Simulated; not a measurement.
# LaPb3 (AuCu3 type): how the settings move a single-point run

Aim: see which settings change the result for LaPb3 (AuCu3 type), by how much, and at what cost.

Program: an electronic-structure code. Level of theory: reference: DFT PBE, scalar-relativistic, plane waves, PAW. These are calculated values, not measurements.

1 further run of the same task is left out (set aside as unsound or not needed).

**1. The system as given**

Symmetry: Pm-3m, No. 221, cubic system. The conventional cell has a = 4.906 Å, b = 4.906 Å, c = 4.906 Å, α = 90.00°, β = 90.00°, γ = 90.00°. Around La (site symmetry m-3m) lie 12 Pb at 3.47 Å. Pb (site symmetry 4/mmm) is surrounded by 4 La at 3.47 Å and 8 Pb at 3.47 Å.

Coordinates:

```
CELL_PARAMETERS angstrom
4.90600 0.00000 0.00000
0.00000 4.90600 0.00000
0.00000 0.00000 4.90600
ATOMIC_POSITIONS crystal
La 0.00000 0.00000 0.00000
Pb 0.00000 0.50000 0.50000
Pb 0.50000 0.50000 0.00000
Pb 0.50000 0.00000 0.50000
```

**2. The reference run**

input.yaml reads:

```yaml
crystal:
  lattice:
    - [4.9059984847, 0.0, 0.0]
    - [0.0, 4.9059984847, 0.0]
    - [0.0, 0.0, 4.9059984847]
  atoms:
    - { symbol: La, position: [0.0, 0.0, 0.0] }
    - { symbol: Pb, position: [0.0, 0.5, 0.5] }
    - { symbol: Pb, position: [0.5, 0.5, 0.0] }
    - { symbol: Pb, position: [0.5, 0.0, 0.5] }
basis:
  ecutwfc: 420
  ecutrho_ratio: 4
kpoints:
  mp_grid: { grid: [6, 6, 6] }
hamiltonian:
  xc: pbe
scf:
  occupations: { method: gaussian, width: 0.05 }
output:
  forces: true
  stress: true
  eigenvalues: true
```

Command:

```sh
> dft run input.yaml --threads 4 --pin off --max-ram 6144MiB --backend cpu --events-out ev --progress --plain --runs-dir out
```

Excerpt of the output:

```text
[...]
Basis set: ecut = 420 eV, 2325 PW (Γ), exchange–correlation on 72×72×72 points (8 copies of the dense FFT grid, shifted against one another)
[...]
k-points: 20 of 216
[...]
SCF iter   1: F=—  HF=-41971.089845 eV  |F-HF|=—  |Δ(HF+E_count)|=         —  Δρ=2.46e-3  dr2=2.14e-2  ethr=1.77e-3  ⟨swp⟩=6.0  Hψ=2722  notcnv=0
preconditioner: auto → Resta (q_TF=auto, 2.387 Å⁻¹)  ε∞=3.8  [insulator: Δε(μ)=0.128 eV  Ē_g=14.632 eV  σ=0.050 eV  W_gap=0.76  n_scr=26 (ndim 8)  ℏωp=24.4 eV  f_vac=0.000  D(μ)=2.02/eV (n_scr^D=6)  ε∞_Penn≈3.8]
SCF iter   2: F=—  HF=-41971.088034 eV  |F-HF|=—  |Δ(HF+E_count)|=   1.81e-3  Δρ=8.21e-4  dr2=1.11e-3  ethr=4.04e-5  ⟨swp⟩=3.2  Hψ=1418  notcnv=0  defer=19
[...]
SCF iter   5: F=—  HF=-41971.088106 eV  |F-HF|=—  |Δ(HF+E_count)|=   1.43e-5  Δρ=1.50e-5  dr2=2.53e-7  ethr=1.24e-8  ⟨swp⟩=2.1  Hψ=1077  notcnv=0  defer=19
SCF iter   6: F=-41971.088106 eV  HF=-41971.088106 eV  |F-HF|=7.38e-9  |Δ(HF+E_count)|=   5.02e-8  Δρ=2.76e-6  dr2=4.53e-9  ethr=1.89e-10  ⟨swp⟩=9.9  Hψ=3133  notcnv=0
[...]
SCF converged after 6 iterations
Free energy (F): -41971.088106 eV
[...]
E sigma→0 (E₀):  -41971.086968 eV
[...]
Fermi energy:    12.237474 eV
[...]
  P = ⅓ Tr σ = 2.2553 GPa (22.553 kbar)
[...]
```

Wall time 1.4 s (4 threads of Arm Neoverse V1, shared host); peak memory 0.46 GiB.

**3. Changed: xc rpbe**

input.yaml, as its differences from that of step 2:

```diff
@@ -16,3 +16,3 @@
 hamiltonian:
-  xc: pbe
+  xc: rpbe
 scf:
@@ -22,2 +22 @@
   stress: true
-  eigenvalues: true
```

Command:

```sh
> dft run input.yaml --threads 4 --pin off --max-ram 6144MiB --backend cpu --events-out ev --progress --plain --runs-dir out
```

Log (excerpt; [...] marks lines left out):

```text
Warning: RAYON_NUM_THREADS=4 ignored (pool sized by the plan → 4); use --threads N
[...]
Pseudopotentials: kind: paw
Pseudopotential: La, paw, valence charge 11, recommended cutoff 420 eV (normal), La.paw
Pseudopotential: Pb, paw, valence charge 14, recommended cutoff 420 eV (normal), Pb.paw
Functional definition: RPBE
[...]
Crystal: 4 atoms, lattice volume = 118.082 Å³
Basis set: ecut = 420 eV, 2325 PW (Γ), exchange–correlation on 72×72×72 points (8 copies of the dense FFT grid, shifted against one another)
Bands: 31, of which v1, the nominal top of the filled ones, is band 27 counted from 1 (26 counted from 0)
Symmetry: 48 space group operations
Space group: Pm-3m (ITA 221), of the structure as read, at distance tolerance 4.9e-5 Å
k-points: 20 of 216
[...]
SCF iter   1: F=—  HF=-42026.332400 eV  |F-HF|=—  |Δ(HF+E_count)|=         —  Δρ=2.76e-3  dr2=1.96e-2  ethr=1.77e-3  ⟨swp⟩=5.9  Hψ=2562  notcnv=0
[...]
SCF iter   6: F=-42026.331946 eV  HF=-42026.331946 eV  |F-HF|=1.48e-9  |Δ(HF+E_count)|=   2.45e-7  Δρ=2.67e-6  dr2=7.10e-9  ethr=1.89e-10  ⟨swp⟩=5.4  Hψ=2428  notcnv=0
[...]
SCF converged after 6 iterations
Free energy (F): -42026.331946 eV
[...]
E sigma→0 (E₀):  -42026.330831 eV
Entropy (-TS):   -0.002229 eV (-0.557 meV/atom)
Fermi energy:    12.350650 eV
[...]
--- Forces (eV/Å), atoms counted from 1 ---
  atom   1  La     0.00000000     0.00000000     0.00000000
  atom   2  Pb     0.00000000     0.00000000     0.00000000
  atom   3  Pb     0.00000000    -0.00000000     0.00000000
  atom   4  Pb    -0.00000000    -0.00000000     0.00000000
[...]
--- Stress (GPa, compression-positive) ---
        3.957911       0.000000       0.000000
        0.000000       3.957911       0.000000
       -0.000000      -0.000000       3.957911
  P = ⅓ Tr σ = 3.9579 GPa (39.579 kbar)
```

Run time: 1.5 s. Hardware: 4 threads of Arm Neoverse V1, shared host; peak memory 0.46 GiB.

Total energies don't compare across a change of functional; the pressure goes from 2.3 to 4.0 GPa. At this fixed cell a higher pressure means that this functional prefers a larger volume than the reference.

**4. Changing settings: xc_grid 2, occupations.width 0.005, n_extra_bands 2**

input.yaml, as its differences from that of step 2:

```diff
@@ -13,2 +13,3 @@
   ecutrho_ratio: 4
+  xc_grid: 2
 kpoints:
@@ -18,3 +19,4 @@
 scf:
-  occupations: { method: gaussian, width: 0.05 }
+  occupations: { method: gaussian, width: 0.005 }
+  n_extra_bands: 2
 output:
@@ -22,2 +24 @@
   stress: true
-  eigenvalues: true
```

Command:

```sh
> dft run input.yaml --threads 4 --pin off --max-ram 6144MiB --backend cpu --events-out ev --progress --plain --runs-dir out
```

Log (excerpt; [...] marks lines left out):

```text
Warning: RAYON_NUM_THREADS=4 ignored (pool sized by the plan → 4); use --threads N
scf.n_extra_bands = 2 over 27 filled bands (N_el = 53.0): the run solves 29 bands
[...]
[... 3 set-up lines as earlier in the session ...]
Functional definition: PBE
[...]
Crystal: 4 atoms, lattice volume = 118.082 Å³
Basis set: ecut = 420 eV, 2325 PW (Γ), exchange–correlation on 72×72×72 points (8 copies of the dense FFT grid, shifted against one another)
Bands: 29, of which v1, the nominal top of the filled ones, is band 27 counted from 1 (26 counted from 0)
[... 2 set-up lines as earlier in the session ...]
k-points: 20 of 216
[...]
SCF iter   1: F=—  HF=-41971.087936 eV  |F-HF|=—  |Δ(HF+E_count)|=         —  Δρ=2.39e-3  dr2=2.06e-2  ethr=1.77e-3  ⟨swp⟩=7.2  Hψ=2448  notcnv=0
[...]
SCF iter   6: F=-41971.086265 eV  HF=-41971.086265 eV  |F-HF|=2.18e-8  |Δ(HF+E_count)|=   2.00e-7  Δρ=6.33e-6  dr2=5.48e-8  ethr=1.89e-10  ⟨swp⟩=4.0  Hψ=2705  notcnv=0
[...]
SCF converged after 6 iterations
Free energy (F): -41971.086265 eV
[...]
E sigma→0 (E₀):  -41971.086167 eV
Entropy (-TS):   -0.000197 eV (-0.049 meV/atom)
Fermi energy:    12.259158 eV
[...]
--- Forces (eV/Å), atoms counted from 1 ---
  atom   1  La     0.00000000    -0.00000000    -0.00000000
  atom   2  Pb     0.00000000    -0.00000000    -0.00000000
  atom   3  Pb     0.00000000    -0.00000000     0.00000000
  atom   4  Pb     0.00000000    -0.00000000     0.00000000
[...]
--- Stress (GPa, compression-positive) ---
        2.254524       0.000000       0.000000
        0.000000       2.254524      -0.000000
        0.000000      -0.000000       2.254524
  P = ⅓ Tr σ = 2.2545 GPa (22.545 kbar)
```

Run time: 1.5 s. Hardware: 4 threads of Arm Neoverse V1, shared host; peak memory 0.46 GiB.

Changing the smearing and band count hardly moves the energy: +0.2 meV/atom.

**5. Variant: occupations.method fermi_dirac, occupations.width 0.025, dr2_threshold 1.0e-08**

input.yaml, as its differences from that of step 2:

```diff
@@ -18,3 +18,4 @@
 scf:
-  occupations: { method: gaussian, width: 0.05 }
+  occupations: { method: fermi_dirac, width: 0.025 }
+  convergence: { dr2_threshold: 1.0e-08 }
 output:
@@ -22,2 +23 @@
   stress: true
-  eigenvalues: true
```

Command:

```sh
> dft run input.yaml --threads 4 --pin off --max-ram 6144MiB --backend cpu --events-out ev --progress --plain --runs-dir out
```

Log (excerpt; [...] marks lines left out):

```text
Warning: output.stress: scf.convergence.dr2_threshold = 1e-8 eV is looser than the 4e-10 eV advised for a printed stress (1e-10 eV for each atom of the cell: 4). What an SCF threshold leaves in a stress goes as its square root, and in the free energy as the threshold itself, and one [...]
Warning: RAYON_NUM_THREADS=4 ignored (pool sized by the plan → 4); use --threads N
[...]
[... 4 set-up lines as earlier in the session ...]
[...]
Crystal: 4 atoms, lattice volume = 118.082 Å³
Basis set: ecut = 420 eV, 2325 PW (Γ), exchange–correlation on 72×72×72 points (8 copies of the dense FFT grid, shifted against one another)
Bands: 31, of which v1, the nominal top of the filled ones, is band 27 counted from 1 (26 counted from 0)
[... 2 set-up lines as earlier in the session ...]
k-points: 20 of 216
[...]
SCF iter   1: F=—  HF=-41971.090043 eV  |F-HF|=—  |Δ(HF+E_count)|=         —  Δρ=2.49e-3  dr2=2.23e-2  ethr=1.77e-3  ⟨swp⟩=6.0  Hψ=2591  notcnv=0
[...]
SCF iter   6: F=-41971.088878 eV  HF=-41971.088878 eV  |F-HF|=7.41e-9  |Δ(HF+E_count)|=   5.59e-8  Δρ=2.81e-6  dr2=4.90e-9  ethr=1.89e-11  ⟨swp⟩=4.3  Hψ=3379  notcnv=0
[...]
SCF converged after 6 iterations
Free energy (F): -41971.088878 eV
[...]
E sigma→0 (E₀):  -41971.086992 eV
Entropy (-TS):   -0.003772 eV (-0.943 meV/atom)
Fermi energy:    12.231537 eV
[...]
--- Forces (eV/Å), atoms counted from 1 ---
  atom   1  La     0.00000000    -0.00000000    -0.00000000
  atom   2  Pb     0.00000000     0.00000000     0.00000000
  atom   3  Pb     0.00000000    -0.00000000    -0.00000000
  atom   4  Pb     0.00000000    -0.00000000     0.00000000
[...]
--- Stress (GPa, compression-positive) ---
        2.260110       0.000000       0.000000
        0.000000       2.260110      -0.000000
        0.000000       0.000000       2.260110
  P = ⅓ Tr σ = 2.2601 GPa (22.601 kbar)
```

Wall time 1.6 s (4 threads of Arm Neoverse V1, shared host); peak memory 0.46 GiB.

Changing the smearing and convergence setting leaves the energy as it was (0.0 meV/atom).

**6. All runs together**

| run | ending | energy change | pressure (GPa) | gap (eV) | force (eV/Å) | cycles | time |
| --- | --- | --- | --- | --- | --- | --- | --- |
| reference | converged | 0 | 2.3 | 0.00 | 0.00 | 6 | 1.4 s |
| 1: xc rpbe | converged | not comparable | 4.0 | 0.00 | 0.00 | 6 | 1.5 s |
| 2: xc_grid 2, occupations.width 0.005, n_extra_bands 2 | converged | +0.2 meV/atom (σ→0) | 2.3 | 0.00 | 0.00 | 6 | 1.5 s |
| 3: occupations.method fermi_dirac, occupations.width 0.025, dr2_threshold 1.0e-08 | converged | 0.0 meV/atom (σ→0) | 2.3 | 0.00 | 0.00 | 6 | 1.6 s |

Residual by cycle in the longest SCF loop of each run; runs are numbered as in the table. The quantity is the density residual dr2, in eV.

| cycle | reference | run 1 | run 2 | run 3 |
| --- | --- | --- | --- | --- |
| 1 | 0.0214 | 0.0196 | 0.0206 | 0.0223 |
| 2 | 0.00111 | 8.4e-4 | 0.00545 | 0.00108 |
| 3 | 2.4e-4 | 2.1e-4 | 3.1e-4 | 2.4e-4 |
| 4 | 6.6e-6 | 5.7e-6 | 7.2e-6 | 6.6e-6 |
| 5 | 2.5e-7 | 2.9e-7 | 9.5e-7 | 2.8e-7 |
| 6 | 4.5e-9 | 7.1e-9 | 5.5e-8 | 4.9e-9 |

What this shows: Of the converged runs whose energies compare with the reference's, «xc_grid 2, occupations.width 0.005, n_extra_bands 2» moves the energy most (+0.2 meV/atom) and «occupations.method fermi_dirac, occupations.width 0.025, dr2_threshold 1.0e-08» least (0.0 meV/atom). The pressure spans 2.3 to 4.0 GPa over the reference and the converged variants.
